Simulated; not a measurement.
SrFeN2: settings compared

input.yaml:

```yaml
crystal:
  lattice:
    - [4.000541, -0.143043, -0.038715]
    - [-0.143043, 4.035208, 0.00552]
    - [-0.033707, 0.004806, 3.364888]
  atoms:
    - { symbol: Sr, position: [0.496218, 0.488535, 0.475208] }
    - { symbol: Fe, position: [0.992687, 0.98197, 0.99546], spin: 1.8 }
    - { symbol: "N", position: [0.496009, 0.002864, 0.002533] }
    - { symbol: "N", position: [0.982431, 0.488923, 0.994678] }
kpoints:
  mp_grid: { grid: [5, 5, 5], shift: [0.5, 0.0, 0.0] }
magnetization:
  spin_polarized: true
scf:
  occupations: { method: fermi_dirac }
hamiltonian:
  pseudopotentials: { kind: paw }
  xc: lda
  hubbard:
    projectors: all-electron-ortho-atomic
    sites: [{ l: d, u_eff: 2.03, site: 1 }]
    double_counting: amf
basis:
  ecutwfc: 420
output:
  forces: true
  stress: true
  eigenvalues: true
```

Launch command:

```bash
dft run input.yaml --threads 1 --pin off --max-ram 2560MiB --backend cpu --events-out ev --progress --plain --runs-dir out
```

Origin of the cell: a cell with some sites substituted, so it need not be a known compound.

The smearing width isn't typed, so it takes its default of 0.1 eV.

Output of this run (shortened):

```
Sr: projections on atomic orbitals take those of the free atom [Ar 3d10] 4s2 4p6 5s2, of charge +0.00 (hamiltonian.pseudopotentials.projection_atoms); the dataset's partial waves leave at mos […]
Fe: projections on atomic orbitals take those of the free atom [Ne] 3s2 3p6 3d6 4s2, of charge +0.00 (hamiltonian.pseudopotentials.projection_atoms); the dataset's partial waves leave at most […]
N: projections on atomic orbitals take those of the free atom [He] 2s2 2p3, of charge +0.00 (hamiltonian.pseudopotentials.projection_atoms); the dataset's partial waves leave at most 9.3e-9 o […]
Pseudopotentials: kind: paw
Pseudopotential: Sr, paw, valence charge 10, recommended cutoff 420 eV (normal), Sr.paw
Pseudopotential: Fe, paw, valence charge 16, recommended cutoff 420 eV (normal), Fe.paw
Pseudopotential: N, paw, valence charge 5, recommended cutoff 420 eV (normal), N.paw
Functional definition: SPW92
  exchange = slater_x
  correlation = pw_c
Crystal: 4 atoms, lattice volume = 54.245 Å³
Basis set: ecut = 420 eV, 1073 PW (Γ)
Bands: 23, of which v1, the nominal top of the filled ones, is band 18 counted from 1 (17 counted from 0)
Symmetry: 1 space group operations
[… 13 lines left out …]
Initial density: superposition of atomic densities (chi_scale 0.1, normalization cell, long waves kept (reshape's long-wave potential 0.00 eV rms))
Starting moments: Σ|m| = 1.8 μB on 1 of 4 sites
Functional: x = slater, c = lda
SCF iter   1: F=—  HF=-8612.965864 eV  Δρ=4.66e-2  dr2=3.63e0  dr2_m=5.30e-2  M=1.778 μB ∫|m|=1.892 μB
SCF iter   2: F=—  HF=-8612.896966 eV  Δρ=5.00e-2  dr2=3.60e0  dr2_m=4.35e-2  M=1.625 μB ∫|m|=1.758 μB
SCF iter   3: F=—  HF=-8612.736163 eV  Δρ=4.01e-2  dr2=2.44e0  dr2_m=4.93e-2  M=1.925 μB ∫|m|=2.032 μB
SCF iter   4: F=—  HF=-8612.450508 eV  Δρ=8.76e-3  dr2=1.48e-1  dr2_m=6.80e-3  M=2.018 μB ∫|m|=2.107 μB
SCF iter   5: F=—  HF=-8612.433990 eV  Δρ=5.71e-3  dr2=2.74e-2  dr2_m=4.22e-3  M=1.995 μB ∫|m|=2.083 μB
[… 24 lines left out …]
SCF iter  30: F=—  HF=-8612.480994 eV  Δρ=3.10e-5  dr2=1.41e-6  dr2_m=5.39e-8  M=2.426 μB ∫|m|=2.472 μB
SCF iter  31: F=—  HF=-8612.480995 eV  Δρ=1.00e-4  dr2=1.13e-5  dr2_m=5.25e-7  M=2.427 μB ∫|m|=2.472 μB  recentre
SCF iter  32: F=—  HF=-8612.480995 eV  Δρ=1.79e-5  dr2=4.03e-7  dr2_m=3.34e-8  M=2.427 μB ∫|m|=2.472 μB
SCF iter  33: F=—  HF=-8612.480995 eV  Δρ=1.12e-5  dr2=1.30e-7  dr2_m=1.43e-8  M=2.427 μB ∫|m|=2.473 μB
SCF iter  34: F=-8612.480995 eV  HF=-8612.480995 eV  Δρ=4.06e-6  dr2=7.40e-9  dr2_m=3.18e-9  M=2.427 μB ∫|m|=2.473 μB
SCF 1 converged in 34 iterations: F = -8612.480995 eV  dr2 = 7.40e-9
SCF converged after 34 iterations
Magnetization: 2.4272 μB (19.2136 up, 16.7864 down)
Absolute magnetization: 2.4736 μB (∫|ρ↑−ρ↓|, with the PAW one-centre terms)
Spin contamination: 0.0889 ħ² per cell (⟨S²⟩ above its minimum at these occupations)
Per-site moments (μB) at R_I (Å): [(0.011971, 1.043135), (1.836112, 0.820178), (0.154474, 0.823652), (0.157590, 0.820178)]
Free energy (F): -8612.480995 eV
Harris-Foulkes:  -8612.480995 eV  (|F-HF|=1.67e-9)
Internal energy: -8612.360596 eV  (E = F + TS)
E sigma→0 (E₀):  -8612.420795 eV
Entropy (-TS):   -0.120398 eV (-30.100 meV/atom)
Fermi energy:    10.027300 eV
--- Per-component energies (eV) ---
  E_band       = -371.331071
  E_kinetic    = 845.559414
  E_local      = -3795.372590  (includes V_loc(G=0)·N_el)
  E_nonlocal   = 522.225257
  E_hartree    = 1446.995257
  E_xc         = -404.684978
  E_vxc        = -461.465808  (∫ρ·V_xc dr)
  E_hubbard    = -0.194485  (on-site DFT+U / exact-exchange correction)
  E_vhub       = -0.388965  (the Hubbard potential's part of the band-sum identity)
  E_paw        = -4134.741671  (= ΣΔE_a)
  E_vpaw       = -375.883338  (= ΣTr[D̂ρ^β])
  E_aug_tail   = 0.001016  (compensation charges beyond the density's cutoff)
  E_ewald      = -3093.003575
  E_core_change = 0.855759  (= ΣΔE_core)
[… 5 lines left out …]
  atom   1  Sr    -0.247071     0.150343     0.452186
  atom   2  Fe    -0.028077    -0.099590    -0.064873
  atom   3  N     -0.090438    -0.466393    -0.272402
  atom   4  N      0.365588     0.415636    -0.114913
  max |Σ_I F_I| component: 3.59e-6 eV/Å
--- Stress (GPa, compression-positive) ---
      -26.213681       4.819329       1.016130
        4.819352     -27.063524       0.018739
        1.016122       0.018757       4.704132
  P = ⅓ Tr σ = -16.1910 GPa (-161.910 kbar)
Occupation matrices written to <dir>
```

The same input was run again with these changes:

1. `basis.xc_grid` default → 2
2. `scf.occupations.method` fermi_dirac → cold; `scf.occupations.width` default → 0.025
3. `scf.mixing.algorithm` default → anderson; `scf.mixing.beta` default → 0.9; `scf.occupations.method` fermi_dirac → tetrahedron_uncorrected
4. `kpoints.mp_grid.grid` [5, 5, 5] → [4, 4, 4]

| run | end | SCF iterations | P (GPa) | max force component (eV/Å) | moment (μB) | ΔE(σ→0) (meV/atom) |
| --- | --- | --- | --- | --- | --- | --- |
| base | converged | 34 | -16.19 | 0.466 | 2.43 | 0 |
| 1 | converged | 34 | -16.19 | 0.466 | 2.43 | 0.00 |
| 2 | converged | 29 | -16.14 | 0.462 | 2.45 | -1.39 |
| 3 | converged | 66 | -14.72 | 0.444 | 2.48 | 13.32 |
| 4 | converged | 32 | -16.09 | 0.476 | 2.36 | -2.26 |

Energies are compared only where functional, datasets, charge and starting cell are the same.

Not properties of the system: run 4 (too coarse or loose: `kpoints.mp_grid.grid` = [4, 4, 4]).

Caveats of the base run: one start, so the magnetic state may not be the lowest; the k mesh is coarse if the cell is a metal.

Time of the base run: 23 s on 1 thread of Intel(R) Xeon(R) 6975P-C (Granite Rapids), on a shared host, peak memory 0.52 GiB, from the program's own first density.
